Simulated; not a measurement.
**LuBO3: from the start to rest**

The start is LuBO3, a known structure type filled with other elements, at an estimated volume. Where does it settle when we relax cell and atoms at 20 GPa, and what is it like there?

Program: an electronic-structure code. Level of theory: DFT, PBE, no spin polarisation, plane waves, PAW. These are calculated values, not measurements.

## (1) The cell

Symmetry: P6_3/mmc, No. 194, hexagonal system. Conventional cell: a = 3.997 Å, b = 3.997 Å, c = 8.346 Å, α = 90.00°, β = 90.00°, γ = 120.00°. O (site symmetry mm2) is surrounded by 1 B at 1.28 Å. B (site symmetry -6m2) is surrounded by 3 O at 1.28 Å. Lu (site symmetry -3m) is surrounded by 6 O at 2.32 Å.

The coordinates stand in the input below.

It starts from an earlier solution of the starting cell (checkpoint.read).

## (2) The relaxation

Input file input.yaml:

```yaml
crystal:
  lattice:
    - [1.998684, 3.461822, 0.0]
    - [-1.998684, 3.461822, 0.0]
    - [0.0, 0.0, 8.345578]
  atoms:
    - { symbol: O, position: [0.148, 0.148, 0.25] }
    - { symbol: O, position: [0.852, 0.296, 0.75] }
    - { symbol: O, position: [0.704, 0.148, 0.25] }
    - { symbol: O, position: [0.852, 0.852, 0.75] }
    - { symbol: O, position: [0.148, 0.704, 0.25] }
    - { symbol: O, position: [0.296, 0.852, 0.75] }
    - { symbol: B, position: [0.3333, 0.3334, 0.25] }
    - { symbol: B, position: [0.6666, 0.6667, 0.75] }
    - { symbol: Lu, position: [0.0, 0.0, 0.0] }
    - { symbol: Lu, position: [0.0, 0.0, 0.5] }
  symmetry: { tolerance: 0.0003 }
kpoints:
  mp_grid: { grid: [9, 9, 4], shift: [0, 0, 0] }
magnetization:
  spin_polarized: false
scf:
  occupations: { method: fermi_dirac, width: 0.0216 }
  lower_state_search: "off"
hamiltonian:
  pseudopotentials: { kind: paw }
  xc: pbe
basis:
  ecutwfc: 420
  fft_grid_basis: typed
relax:
  max_steps: 60
  cell: { p_target: 20.0 }
  f_tol: 0.03
output:
  forces: true
  stress: true
  eigenvalues: true
  bader: true
  populations: true
  elf: true
  write_potential: true
  volumetric_format: npy
  dos:
    e_range: [-12, 8]
    de: 0.05
    projected: { site_lists: { B: [B], Lu: [Lu], O: [O] } }
checkpoint:
  read: saved_state
```

Run with:

```
$ dft run input.yaml --threads 2 --pin off --max-ram 3584MiB --backend cpu --events-out ev --progress --plain --runs-dir out
```

Before running it: what results should come out? Wanted: moves; largest move; cell; volume; pressure at the end; gap; Bader charges.

The runs gave:

| quantity | value |
| --- | --- |
| moves | 13 |
| largest move | 0.26 Å (O) |
| space group (0.01 Å), before / after | P6_3/mmc / P6_3/mmc |
| cell | a = 5.019 Å, b = 5.019 Å, c = 5.897 Å, α = 90.00°, β = 90.00°, γ = 60.00° |
| volume | 12.87 Å³/atom (+11.4 %) |
| pressure at the end | 19.99 GPa |
| gap (mesh) | 2.96 eV, direct |
| Bader charges | O -1.52, B +2.38, Lu +2.18 e |

**Reading.** The volume grew by 11.4 %, and the largest move of an atom is 0.26 Å apart from the change of the cell. The shape changed more than that tells: the edges moved by +26, +26, -29 %. The run held to 24 symmetry operations, so a lower structure without them is not ruled out. There is a gap of 2.96 eV, direct at the points sampled; within 0.7 eV of the edges the states project mainly on O p (90 %) below and Lu d (56 %) and Lu s (36 %) above. Gaps from semilocal functionals tend to lie below the measured ones. By Bader's partition B gives up most (+2.38 e) and O takes most (-1.52 e).

Time and hardware: the run behind this (10 atoms in its input) took 4.7 min on 2 threads of AMD EPYC 7R43 (Zen 3), with a peak memory of 0.64 GiB. The host was shared, so the time is rough. The program was a development build.
